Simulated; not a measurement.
# SCF questions for MnNbAsPt₅F₃

System: MnNbAsPt₅F₃, an unrelaxed stack of two materials; the cell holds 11 atoms.

```xyz
11
Lattice="3.8925 -0.0189 -0.0151 0.0189 -3.8713 -0.0120 -0.0444 0.0353 11.4014" Properties=species:S:1:pos:R:3 pbc="T T T"
Pt    1.5807   -1.9086    1.1121
Pt    3.5682   -3.5922    0.8620
Pt    1.6462   -1.8435    4.1145
Pt    3.6242   -3.4444    4.1272
Pt    3.4932   -1.6591    6.1474
As    3.6400   -1.7049    2.5669
Mn    1.7913   -3.7080    6.0226
Nb    3.3046   -0.2402    9.9230
F     3.2536   -2.2160   10.0447
F     1.5262   -0.3218    9.9452
F     3.3019   -0.5204    8.0395
```

Site labels below count the atoms in this order, from 1.

Theory: DFT, PBE+U, PAW, plane waves, scalar-relativistic in a development build ahead of 0.2.0.

```yaml
Hubbard_term_Dudarev_form: U − J = 5.5 eV on Mn d, on Löwdin-orthonormalised all-electron atomic orbitals
Plane-wave_cutoff: 420 eV
k-point_mesh: 4×4×2 (Γ-centred)
Occupations: Gaussian smearing, 0.05 eV
Spin: collinear, starting moments Mn7 4.50, Nb8 1.00 μB
```

Moments by site are taken inside atomic spheres; the rest lies between them.

The starting density is a sum of atomic densities. β is the mixing step of the charge; the magnetisation has a step of its own, which the program sets unless it is named.

A static U favours moments and orbital order; the result depends on U and need not be the measured state. With one magnetic atom in the cell its copies can only be parallel; orders in a larger cell may lie lower. Only one magnetic start was run, with no search, so the state need not be the lowest.

Default run: converged in 31 iterations, spin-polarised on one atom of the cell, site moments Mn7 4.37, Nb8 0.02 μB, total 5.11 μB per cell, no gap on the k-mesh. The search for lower states is off, and runs that name a mixer don't switch to direct minimisation.

Question: Change to Fermi–Dirac smearing, width 0.3 eV (limit 60 iterations). Does it converge, and to what?

Answer: Converged in 28 iterations: free energy shifted by -65.3 meV/atom, zero-width estimate shifted by +3.3 meV/atom, forces change by up to 0.389 eV/Å, pressure 24.1 GPa against 23.1.

Question: Outcome with tetrahedron occupations (limit 60 iterations)?

Answer: Converged in 34 iterations: free energy shifted by -0.1 meV/atom, zero-width estimate shifted by -0.4 meV/atom, forces change by up to 0.109 eV/Å.

Question: Change to Fermi–Dirac width 0.0005 eV, no switch to direct minimisation (limit 60 iterations). Does it converge, and to what?

Answer: Converged in 26 iterations: free energy shifted by +0.3 meV/atom, zero-width estimate unchanged, forces change by up to 0.032 eV/Å.

Time and hardware: 4 timed runs behind this (inputs of 11 atoms) took 2 to 2.5 min of wall time each, on 2 threads of Arm Neoverse V1. Launch command: `dft run input.yaml --threads 2 --pin off --max-ram 5120MiB --backend cpu --events-out ev --progress --plain --runs-dir out`. The hosts were shared, so the times are rough.
